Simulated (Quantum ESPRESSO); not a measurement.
TePd:

```
CELL_PARAMETERS angstrom
3.63109 0.00000 0.00000
0.00000 3.63109 0.00000
0.00000 0.00000 3.63109
ATOMIC_POSITIONS crystal
Pd 0.00000 0.00000 0.00000
Te 0.50000 0.50000 0.50000
```

Measurements of this composition are mostly on another form, of space group No. 194.

Base run:

```yaml
Program: Quantum ESPRESSO 7.5
Functional: PBE
Potentials_or_basis: SSSP 1.3 efficiency PBE
Cutoff: 816 eV
Density_cutoff: 5987 eV
k_mesh: 7 × 7 × 7
Occupations: fermi-dirac, width 0.05 eV
Spin: no spin polarisation
```

Its results: band gap on the k mesh none (metal or under the smearing width); pressure -10.4 GPa.

Problem. The run is repeated on the same cell with these changes: hubbard terms from none to Pd d U = 6 eV. What comes out?

Solution. Band gap on the k mesh none (metal or under the smearing width); pressure -9.1 GPa.

Caveats: U without spin polarisation on a metal has little footing (some runs); the U is typed as a test and isn't derived for this compound (some runs).

Not every run made on this cell is shown here.

Wall-clock times with 2 atoms in the input: PBE single point, 17 s; PBE+U single point, 22 s. They ran on one thread of Arm Neoverse V2. This isn't a like-for-like benchmark. The hosts were shared, so the times are rough.
